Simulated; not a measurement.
## A P vacancy in chalcopyrite CdSiP2, 63 atoms, charge +3

Theory: DFT, PBEsol, PAW, plane waves.

Command:

```sh
dft run in.yaml --threads 8 --pin off --max-ram 118750MiB --runs-dir r --events-out ev --progress --plain --backend cuda --devices 0, --max-vram 170GiB
```

The input less its lattice and atoms:

```yaml
crystal:
  symmetry: { detect: false }
kpoints:
  mp_grid: { grid: [1, 1, 1], shift: [0.25, 0.25, 0.25] }
hamiltonian:
  xc: pbesol
total_charge: 3
scf:
  occupations: { method: fermi_dirac, width: 0.01 }
relax:
  f_tol: 0.03
  max_steps: 80
  escape_saddle: false
  adjacent_minimum: "off"
output:
  forces: true
  eigenvalues: true
  populations: true
  charged_corrections: { epsilon: 10 }
```

Start:

```xyz
63
Lattice="11.2895 -0.0001 0.0000 -0.0001 11.2895 0.0000 0.0000 0.0000 10.5006" Properties=species:S:1:pos:R:3 pbc="T T T"
Cd    0.0504    0.0147   10.4794
Cd    0.0098    5.6568   10.5004
Cd    5.6292   11.2743   10.4858
Cd    5.6497    5.6257    0.0277
Cd    0.0282    2.8476    2.6334
Cd    0.0240    8.4666    2.6458
Cd    5.6197    2.8493    2.6093
Cd    5.6560    8.4746    2.6031
Cd    2.8043   11.2570    7.8953
Cd    2.8493    5.6356    7.8825
Cd    8.4529    0.0078    7.8793
Cd    8.4669    5.6193    7.8932
Cd    2.8560    2.8379    5.2541
Cd    2.8223    8.4626    5.2213
Cd    8.4264    2.8252    5.2320
Cd    8.4729    8.4589    5.2847
Si   11.2581    0.0018    5.2480
Si    0.0012    5.6607    5.2271
Si    5.6607   11.2798    5.2164
Si    5.6612    5.6562    5.2478
Si    2.8311   11.2710    2.6164
Si    2.8257    5.6313    2.6384
Si    8.4849    0.0032    2.6202
Si    8.4504    5.6441    2.6234
Si    2.8289    2.8274   10.4701
Si    2.8201    8.4717    0.0540
Si    8.4448    2.8120    0.0077
Si    8.4564    8.4835   10.4930
Si   11.2787    2.8532    7.8736
Si   11.2824    8.4828    7.8644
Si    5.6487    2.8265    7.8931
Si    5.6709    8.5143    7.8429
P     1.6435    1.3941    1.2999
P     1.6380    7.0757    1.3215
P     7.2826    1.4302    1.2968
P     7.2979    7.0577    1.2896
P     1.1672    1.4229    6.6031
P     1.1817    7.0963    6.5292
P     6.8383    1.4118    6.5802
P     3.9833    4.2208    1.3229
P     4.0210    9.9025    1.2875
P     9.6533    4.2049    1.3194
P     9.6076    9.8754    1.3079
P     4.2268    1.1752    3.9451
P     4.2593    6.8233    3.9433
P     9.9023    1.1409    3.9242
P     9.8642    6.8053    3.9268
P     1.4321    4.4728    3.9324
P     1.4054   10.0984    3.9168
P     7.0773    4.5012    3.8928
P     7.0222   10.0969    3.9223
P     1.4294    3.9711    9.1876
P     1.3979    9.6290    9.1621
P     7.0762    3.9881    9.1803
P     7.0463    9.6492    9.1859
P     4.4658    4.2360    6.5904
P     4.4555    9.8373    6.5453
P    10.1081    4.2499    6.5866
P    10.1031    9.8831    6.5960
P     4.2680    1.6885    9.2338
P     4.2119    7.2798    9.2216
P     9.8905    1.6507    9.1968
P     9.8912    7.2777    9.1668
```

Steps:

```json
{"step": "start", "energy less the first (eV)": "0.000", "largest force component (eV/Å)": "0.784"}
{"step": "1", "energy less the first (eV)": "-0.635", "largest force component (eV/Å)": "0.772"}
{"step": "2", "energy less the first (eV)": "-1.052", "largest force component (eV/Å)": "0.643"}
{"step": "3", "energy less the first (eV)": "-1.325", "largest force component (eV/Å)": "0.476"}
{"step": "4", "energy less the first (eV)": "-1.459", "largest force component (eV/Å)": "0.190"}
{"step": "5", "energy less the first (eV)": "-1.471", "largest force component (eV/Å)": "0.051"}
{"step": "6", "energy less the first (eV)": "-1.473", "largest force component (eV/Å)": "0.021"}
```

A structure on the way, about -1.05 eV from the start:

```xyz
63
Lattice="11.2895 -0.0001 0.0000 -0.0001 11.2895 0.0000 0.0000 0.0000 10.5006" Properties=species:S:1:pos:R:3 pbc="T T T"
Cd    0.0005    0.0083    0.0194
Cd   11.2754    5.6510   10.4724
Cd    5.6119    0.0574    0.0343
Cd    5.6255    5.6485    0.0433
Cd    0.0069    2.8145    2.6300
Cd   11.2785    8.4664    2.6606
Cd    5.6164    2.7812    2.6309
Cd    5.6324    8.4592    2.6227
Cd    2.7794    0.0208    7.8997
Cd    2.7987    5.6569    7.8781
Cd    8.4912    0.0602    7.9138
Cd    8.6173    5.5580    7.9728
Cd    2.7869    2.8220    5.2371
Cd    2.8057    8.4707    5.2640
Cd    8.5081    2.7722    5.2587
Cd    8.6321    8.5998    5.1351
Si    0.0105    0.0100    5.2388
Si    0.0211    5.6505    5.2577
Si    5.6492    0.0277    5.2682
Si    5.5556    5.4647    5.0582
Si    2.8119    0.0097    2.6180
Si    2.8099    5.6124    2.5861
Si    8.4836   11.2817    2.6310
Si    8.4884    5.6597    2.5730
Si    2.8015    2.8097   10.4803
Si    2.8340    8.4641   10.4975
Si    8.4744    2.8681   10.4664
Si    8.4673    8.4698    0.0377
Si    0.0162    2.8216    7.8755
Si    0.0259    8.4814    7.8640
Si    5.6523    2.8154    7.8486
Si    5.5696    8.6081    8.0295
P     1.6440    1.4121    1.3141
P     1.6382    7.0530    1.2999
P     7.3172    1.4288    1.3064
P     7.2718    7.0589    1.3204
P     1.1707    1.4138    6.5375
P     1.1761    7.0398    6.5733
P     6.8303    1.4026    6.5647
P     3.9925    4.1964    1.3037
P     3.9948    9.8571    1.3172
P     9.6601    4.2287    1.3027
P     9.6663    9.8672    1.3158
P     4.2226    1.1632    3.9506
P     4.1933    6.8209    3.9260
P     9.8764    1.1709    3.9306
P     9.8475    6.7948    3.9628
P     1.4075    4.4806    3.9363
P     1.4155   10.1092    3.9425
P     7.1437    4.4267    3.9056
P     7.0232   10.1041    3.9512
P     1.4052    4.0140    9.1806
P     1.4103    9.6286    9.2065
P     6.9984    4.0375    9.1666
P     7.0919    9.6804    9.2230
P     4.4828    4.2469    6.5559
P     4.4807    9.8547    6.5636
P    10.1371    4.1923    6.5090
P    10.1400    9.9342    6.6224
P     4.2150    1.6386    9.1385
P     4.2441    7.2490    9.1850
P     9.8937    1.6612    9.2035
P     9.8513    7.3436    9.1590
```

End:

```
Cd Si P
1.0
    11.28946   -0.00006   -0.00003
    -0.00006   11.28946   -0.00003
    -0.00003   -0.00003   10.50063
Cd Si P
16 16 31
Direct
  0.00024 0.00113 0.00344
  0.99808 0.50186 0.99548
  0.49641 0.00608 0.00637
  0.49771 0.50030 0.00221
  0.00012 0.24924 0.24793
  0.99888 0.74909 0.25549
  0.49983 0.24868 0.25192
  0.49872 0.74923 0.25059
  0.24961 0.99603 0.74979
  0.24739 0.50485 0.75042
  0.75468 0.00881 0.75255
  0.77484 0.48145 0.76920
  0.24725 0.25219 0.50015
  0.24598 0.74472 0.50016
  0.75466 0.24025 0.50248
  0.77528 0.77107 0.48145
  0.00415 0.00171 0.49895
  0.00113 0.49839 0.49825
  0.50076 0.00175 0.50017
  0.47636 0.46026 0.46043
  0.25050 0.00144 0.25055
  0.24438 0.49747 0.24255
  0.75009 0.99990 0.24952
  0.75070 0.50204 0.24234
  0.25065 0.24869 0.99759
  0.24582 0.75216 0.00473
  0.74946 0.25298 0.99809
  0.75011 0.75028 0.00529
  0.00495 0.24869 0.75043
  0.00138 0.75232 0.75012
  0.50088 0.24760 0.74702
  0.48049 0.78585 0.78379
  0.14725 0.12521 0.12473
  0.14008 0.62532 0.12384
  0.64716 0.12716 0.12567
  0.64268 0.62546 0.12414
  0.10774 0.12368 0.62500
  0.10008 0.62387 0.62480
  0.60453 0.12290 0.62493
  0.35351 0.37261 0.12370
  0.35343 0.87440 0.12713
  0.85479 0.37537 0.12234
  0.85475 0.87427 0.12679
  0.37389 0.10480 0.37748
  0.37050 0.59933 0.36780
  0.87745 0.10136 0.37180
  0.87039 0.59998 0.37753
  0.12359 0.39520 0.37237
  0.12713 0.89498 0.37538
  0.63759 0.39303 0.37686
  0.62242 0.89509 0.37436
  0.12675 0.35543 0.87424
  0.12377 0.85473 0.87676
  0.62056 0.35576 0.87296
  0.63196 0.86223 0.87900
  0.39640 0.37784 0.62800
  0.39772 0.86833 0.61850
  0.90085 0.36781 0.61980
  0.90078 0.88309 0.63142
  0.37455 0.14485 0.87110
  0.37302 0.64919 0.87928
  0.87839 0.14990 0.87865
  0.87130 0.65204 0.87182
```

Self-consistency was reached.

Time: 5.8 s of wall time on one NVIDIA GB200 with 8 processor threads, on a host shared with other runs; peak host memory 2 GiB.

**Question.** How much energy did the relaxation gain, and which atom moved most?

**Answer.** 1.47 eV in 6 steps, from a start with small random displacements; atom 20 (Si) moved 0.68 Å, the median atom 0.06 Å (drift of the whole cell removed).
